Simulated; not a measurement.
Input

```yaml
crystal:
  lattice:
    - [-2.1910720922, 2.1910720922, 1.1963253623]
    - [2.1910720922, -2.1910720922, 1.1963253623]
    - [2.1910720922, 2.1910720922, -1.1963253623]
  atoms:
    - { symbol: Ni, position: [0.0, 0.0, 0.0], spin: 0.8 }
    - { symbol: Ni, position: [0.75, 0.25, 0.5], spin: -0.8 }
hamiltonian:
  xc: r2scan
  pseudopotentials:
    kind: paw
    paw:
      Ni: "pseudopotentials/Ni.paw"
basis:
  ecutwfc: 500
  fft_grid_basis: typed
kpoints:
  mp_grid: { grid: [15, 15, 10], shift: [0, 0, 0] }
magnetization:
  spin_polarized: true
scf:
  occupations: { method: fermi_dirac, width: 0.05 }
relax:
  max_steps: 60
  f_tol: 0.01
  cell: {}
```

Terminal output

```
Warning: crystal.symmetry: narrowed to the stabiliser of the k-point mesh — unitary ops 8 → 2; excluded 6 operations that carry a point of the 15×15×10 mesh (shift [0, 0, 0]) off the mesh (the run samples exactly the mesh kpoints.mp_grid names, as under crystal.symmetry.detect: false, and its converged state has the mesh's symmetry, not the crystal's; ε∞, the Born charges and the force constants of a linear response (`dielectric:` by the response, `phonons.method: dfpt`) are averaged over those of the crystal's operations that the state keeps within a tolerance, where `mesh_tensors`, `unaveraged_element` or `gamma_mean_max_change_ev_ang2` stands beside them; a row that `dielectric.field_direction` solves alone is averaged likewise, with nothing beside; a Γ-centred mesh of equal divisions is mapped onto itself by every operation and keeps the whole group, as does a half-shifted one under kpoints.further_shifts: images)
Engine: dft, x86_64-unknown-linux-gnu
Pseudopotentials: kind: paw
Pseudopotential: Ni, paw, valence charge 18, recommended cutoff 500 eV (meta_gga) 
Functional definition: r2SCAN
  parameter k0 = 0.174
  parameter k1 = 0.065
  parameter a1 = 4.9479
  exchange = r2scan_x(k0 = k0, k1 = k1, a1 = a1)
  correlation = r2scan_c
Crystal: 2 atoms, lattice volume = 22.973 Å³
Basis set: ecut = 500 eV, 581 PW (Γ), exchange–correlation on 100×100×100 points (64 copies of the dense FFT grid, shifted against one another)
Bands: 23, of which v1, the nominal top of the filled ones, is band 18 counted from 1 (17 counted from 0)
Symmetry: 2 space group operations
k-points: 608 of 2250 (time reversal used)
Non-local potential: Ni, projectors of the file, l = 0: 3, l = 1: 2, l = 2: 3, l = 3: 1
PAW form: soft (Blöchl's): semilocal exchange-correlation on the pseudo side does not see the compensation charge
PAW frozen core: Ni, regenerated for the run's functional (the file was generated under x = pbe(κ = 0.804, μ = 0.2195149727645171), c = pbe(β = 0.06672455060314922))
PAW one-centre angular grid: Ni, 590 points (default); XC on 160 Gauss nodes
Initial density: superposition of atomic densities (chi_scale 0.1, normalization cell)
Starting moments: Σ|m| = 1.6 μB on 2 of 2 sites
Initial wavefunctions: pseudopotential atomic-orbital guess
Functional: x = r2scan, c = r2scan; τ floored in thin density (d = 2e-4 eV/Å³)
iter 1 solved again at ethr=5.11e-4 eV; its pass at ethr=3.10e-3 eV (dr2=1.84e-1 eV) is discarded
SCF iter   1: F=—  HF=-11687.021702 eV  |F-HF|=—  |Δ(HF+E_count)|=         —  Δρ=2.26e-2 (↑2.26e-2 ↓2.26e-2)  dr2=9.71e-2  dr2_τ=9.39e-3  dr2_m=4.32e-2  M=0.000 μB ∫|m|=1.341 μB  β_m=0.30  ethr=5.11e-4  ⟨swp⟩=4.4  Hψ=174277  notcnv=0
Mixer restart at iter 1: flushing history
eigensolver tolerance schedule: the retry pair's looser diagonalisation over-reported the residual by 0.90 of it (diagonalisation noise at 0.21 of the residual, at the tolerance the schedule requests for it); recorded, not acted on — ethr = c·dr2/N_el stays at c = 1.0e-1
SCF iter   2: F=—  HF=-11686.684085 eV  |F-HF|=—  |Δ(HF+E_count)|=         —  Δρ=5.06e-2 (↑4.87e-2 ↓5.06e-2)  dr2=7.78e-1  dr2_τ=2.36e-3  dr2_m=1.59e-1  M=0.014 μB ∫|m|=1.403 μB  β_m=1.00  ethr=2.70e-4  ⟨swp⟩=5.5  Hψ=75926  notcnv=0  defer=13
Mixer restart at iter 2: flushing history
...
the starting moments were not kept: 1 of 2 ended reversed and 1 kept their direction, counting a site from 0.1 of the cell's largest site moment. The largest reversed, site 1 (counted from 0, in the order of the report's site_moments_mub), started with -0.8 μB and closes at +7.9e-1 μB in its sphere. The starting moments cancel, and the net magnetisation is 1.5e0 μB in size, over 0.1 of its absolute magnetisation of 1.7e0 μB.
SCF 3 converged in 10 iterations: F = -11689.581071 eV  dr2 = 3.48e-8
relax step   3: F+E_penalty+E_count = -11689.58107061 eV  Δ(F+E_penalty+E_count) = -2.056e-4 eV  max|allowed force component| = 2.493e-3 eV/Å  Δτ_max = 0.0003 Å  P = -0.084 GPa  Ω = 23.142 Å³  energy of the carried Pulay correction = -2.545e-4 eV  (10 SCF iters, dr2 threshold 2.00e-7 eV, accepted)
Crystal: 2 atoms, lattice volume = 23.227 Å³
iter 1 solved again at ethr=1.71e-6 eV; its pass at ethr=3.10e-3 eV (dr2=6.15e-4 eV) is discarded
SCF iter   1: F=—  HF=-11689.569905 eV  |F-HF|=—  |Δ(HF+E_count)|=         —  Δρ=2.86e-3 (↑2.86e-3 ↓2.27e-3)  dr2=6.19e-4  dr2_τ=2.13e-3  dr2_m=1.08e-3  M=1.477 μB ∫|m|=1.719 μB  β_m=1.00  ethr=1.71e-6  ⟨swp⟩=3.2  Hψ=173341  notcnv=0
SCF iter   2: F=—  HF=-11689.583690 eV  |F-HF|=—  |Δ(HF+E_count)|=   1.38e-2  Δρ=8.83e-4 (↑8.83e-4 ↓6.83e-4)  dr2=9.12e-5  dr2_τ=3.07e-6  dr2_m=3.94e-5  M=1.477 μB ∫|m|=1.720 μB  β_m=1.00  ethr=1.71e-6  ⟨swp⟩=2.2  Hψ=56482  notcnv=0  κ⁻¹=1.0e0(r=1)
SCF iter   3: F=—  HF=-11689.583885 eV  |F-HF|=—  |Δ(HF+E_count)|=   1.95e-4  Δρ=4.07e-4 (↑4.07e-4 ↓3.86e-4)  dr2=2.22e-5  dr2_τ=1.11e-6  dr2_m=1.43e-6  M=1.477 μB ∫|m|=1.720 μB  β_m=1.00  ethr=2.53e-7  ⟨swp⟩=2.0  Hψ=49772  notcnv=0  κ⁻¹=2.3e-2(r=2)
SCF iter   4: F=—  HF=-11689.583937 eV  |F-HF|=—  |Δ(HF+E_count)|=   5.24e-5  Δρ=2.64e-4 (↑2.51e-4 ↓2.64e-4)  dr2=1.07e-5  dr2_τ=4.36e-7  dr2_m=1.68e-7  M=1.478 μB ∫|m|=1.720 μB  β_m=1.00  ethr=6.16e-8  ⟨swp⟩=2.3  Hψ=44633  notcnv=0  κ⁻¹=1.3e-3(r=3)
SCF iter   5: F=—  HF=-11689.583982 eV  |F-HF|=—  |Δ(HF+E_count)|=   4.45e-5  Δρ=1.08e-4 (↑9.82e-5 ↓1.08e-4)  dr2=2.28e-6  dr2_τ=5.33e-8  dr2_m=7.04e-8  M=1.478 μB ∫|m|=1.720 μB  β_m=1.00  ethr=2.96e-8  ⟨swp⟩=2.4  Hψ=49756  notcnv=0  κ⁻¹=2.8e-4(r=4)
SCF iter   6: F=—  HF=-11689.583998 eV  |F-HF|=—  |Δ(HF+E_count)|=   1.57e-5  Δρ=6.56e-5 (↑4.14e-5 ↓6.56e-5)  dr2=1.07e-6  dr2_τ=4.61e-9  dr2_m=5.32e-8  M=1.478 μB ∫|m|=1.721 μB  β_m=1.00  ethr=6.32e-9  ⟨swp⟩=2.0  Hψ=49982  notcnv=0  κ⁻¹=2.3e-5(r=5)
SCF iter   7: F=—  HF=-11689.584003 eV  |F-HF|=—  |Δ(HF+E_count)|=   5.00e-6  Δρ=3.92e-5 (↑1.91e-5 ↓3.92e-5)  dr2=3.17e-7  dr2_τ=1.60e-9  dr2_m=3.41e-8  M=1.479 μB ∫|m|=1.721 μB  β_m=1.00  ethr=2.96e-9  ⟨swp⟩=2.0  Hψ=40113  notcnv=0  κ⁻¹=4.9e-6(r=6)
SCF iter   8: F=—  HF=-11689.584005 eV  |F-HF|=—  |Δ(HF+E_count)|=   2.24e-6  Δρ=2.28e-5 (↑1.11e-5 ↓2.28e-5)  dr2=1.04e-7  dr2_τ=4.34e-10  dr2_m=1.19e-8  M=1.479 μB ∫|m|=1.721 μB  β_m=1.00  ethr=8.81e-10  ⟨swp⟩=2.5  Hψ=49341  notcnv=0  κ⁻¹=7.7e-7(r=7)
SCF iter   9: F=—  HF=-11689.584006 eV  |F-HF|=—  |Δ(HF+E_count)|=   1.15e-6  Δρ=1.09e-5 (↑5.12e-6 ↓1.09e-5)  dr2=2.29e-8  dr2_τ=1.11e-10  dr2_m=3.31e-9  M=1.479 μB ∫|m|=1.722 μB  β_m=1.00  ethr=2.90e-10  ⟨swp⟩=2.0  Hψ=48857  notcnv=0  κ⁻¹=5.4e-7(r=8)
SCF iter  10: F=-11689.584006 eV  HF=-11689.584006 eV  |F-HF|=1.09e-8  |Δ(HF+E_count)|=   3.59e-7  Δρ=1.24e-5 (↑5.52e-6 ↓1.24e-5)  dr2=4.30e-8  dr2_τ=7.01e-11  dr2_m=2.94e-9  M=1.479 μB ∫|m|=1.722 μB  ethr=6.35e-11  ⟨swp⟩=2.9  Hψ=110416  notcnv=0
the starting moments were not kept: 1 of 2 ended reversed and 1 kept their direction, counting a site from 0.1 of the cell's largest site moment. The largest reversed, site 1 (counted from 0, in the order of the report's site_moments_mub), started with -0.8 μB and closes at +7.9e-1 μB in its sphere. The starting moments cancel, and the net magnetisation is 1.5e0 μB in size, over 0.1 of its absolute magnetisation of 1.7e0 μB.
SCF 4 converged in 10 iterations: F = -11689.584006 eV  dr2 = 4.30e-8
relax step   4: F+E_penalty+E_count = -11689.58400648 eV  Δ(F+E_penalty+E_count) = -2.936e-3 eV  max|allowed force component| = 6.639e-3 eV/Å  Δτ_max = 0.0017 Å  P = -0.807 GPa  Ω = 23.227 Å³  energy of the carried Pulay correction = -3.827e-4 eV  (10 SCF iters, dr2 threshold 2.00e-7 eV, accepted)
Crystal: 2 atoms, lattice volume = 23.457 Å³
Basis set: ecut = 500 eV, 599 PW (Γ), exchange–correlation on 100×100×100 points (64 copies of the dense FFT grid, shifted against one another)
```

The calculation hadn't finished when its time ran out.

The r2SCAN relaxation behind this (2 atoms in its input) was stopped at its time limit after 30 min of wall time on one thread of Intel Xeon Platinum 8259CL (Skylake/Cascade Lake). The command was `dft run input.yaml --threads 1 --pin off --max-ram 3584MiB --backend cpu --events-out ev --progress --plain --runs-dir out`. The host was shared, and the program was a development build.
